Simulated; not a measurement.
Theory: DFT PBE, scalar-relativistic, plane waves, PAW. All cells share a 420 eV cutoff and Γ-centred k meshes spaced about 0.3 Å⁻¹ or finer (0.25 for metals, 2π included). Collinear spin where magnetic atoms keep a moment.

These are static total energies at zero pressure.

Two forms of NaHf3NbBi3 were relaxed alike.

A. (no moments) Space group R-3m (No. 166), trigonal, a = 6.765 Å, c = 14.442 Å. Na has 6 Bi at 3.10 Å and 6 Hf at 3.38 Å; around Hf lie 2 Nb at 3.10 Å, 4 Bi at 3.10 Å, 4 Hf at 3.38 Å and 2 Na at 3.38 Å; Nb is surrounded by 6 Hf at 3.10 Å and 6 Bi at 3.38 Å; Bi is surrounded by 2 Na at 3.10 Å, 4 Hf at 3.10 Å, 4 Bi at 3.38 Å and 2 Nb at 3.38 Å.

B. (no moments) Space group Pm-3m (No. 221), cubic, a = 5.954 Å. Around Na lie 6 Bi at 2.98 Å; Hf is surrounded by 2 Nb at 2.98 Å and 4 Bi at 2.98 Å; around Nb lie 6 Hf at 2.98 Å; around Bi lie 2 Na at 2.98 Å and 4 Hf at 2.98 Å.

Question: Which would you expect to be lower, and how large is the difference?

Answer: A is lower, by 264 meV/atom. A has space group R-3m (No. 166), 23.9 Å³/atom and no gap on its mesh; B has space group Pm-3m (No. 221), 26.4 Å³/atom and no gap. Counting all near atoms (those within 1.25 times the shortest distance at each site), A has Na 12, Hf 12, Nb 12, Bi 12 and B has Na 6, Hf 6, Nb 6, Bi 6. The denser one is the lower, and pressure would at first widen the difference. Even the lower one lies +0.17 eV/atom against the reference forms of the elements (uncorrected), so neither is stable at this level. Both come from trial cells of a structure search.

These runs have no spin–orbit coupling, which can matter for Bi and Hf. Trial moments fell under 0.15 μB along the way in R-3m and Pm-3m; another start might hold them. Cells relaxed within their symmetry can be saddle points.

Wall time of the runs, where recorded: PBE single point (2 runs, 8 atoms), 33 to 57 s each on one thread; PBE cell relaxation (2 runs, 8 atoms), 3.2 to 7.2 min each on one thread; PBE phonon run, 12 min on 3 threads. They ran on Arm Neoverse V1. Launch command of the longest: `dft run input.yaml --threads 3 --pin off --max-ram 7680MiB --backend cpu --events-out ev --progress --plain --runs-dir out`. The times give a sense of scale, and aren't a controlled comparison. The hosts were shared with other jobs. The program was a development build.
